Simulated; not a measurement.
Stability test of a Zr₂Cl cell

Level of theory: DFT PBE, scalar-relativistic, plane waves, PAW. Plane waves to 420 eV, a k mesh through Γ of 12×12×4 on the computed 6-atom cell and Gaussian smearing (0.10 eV); no spin polarisation.

The cell below (6 atoms, P6_3/mmc (No. 194)) is relaxed within its symmetry. It is a trial structure, and others of Zr₂Cl can lie lower.

```yaml
crystal:
  lattice:
    - [3.28866, 0.00000, 0.00000]
    - [-1.64433, 2.84807, 0.00000]
    - [0.00000, 0.00000, 13.08834]
  atoms:
    - { symbol: Zr, position: [0.33333, 0.66667, 0.59496] }
    - { symbol: Zr, position: [0.66667, 0.33333, 0.09496] }
    - { symbol: Zr, position: [0.33333, 0.66667, 0.90504] }
    - { symbol: Zr, position: [0.66667, 0.33333, 0.40504] }
    - { symbol: Cl, position: [0.33333, 0.66667, 0.25000] }
    - { symbol: Cl, position: [0.66667, 0.33333, 0.75000] }
```

For the test it was strained at random by about 1.5 %, the atoms were moved at random (σ = 0.15 Å), and all was relaxed without symmetry on a coarse k mesh with 0.1 eV smearing.

For metals, differences of a few meV/atom aren't resolved.

Problem. Does it come back?

Solution. It returns to P6_3/mmc (No. 194), within 1 meV/atom of the start's energy. No instability shows in this cell, though one random start can't exclude a very soft mode.

Cost: 3 runs of about 2.9 core-minutes in all, on AMD EPYC 9R45 (Zen 5) (shared hosts).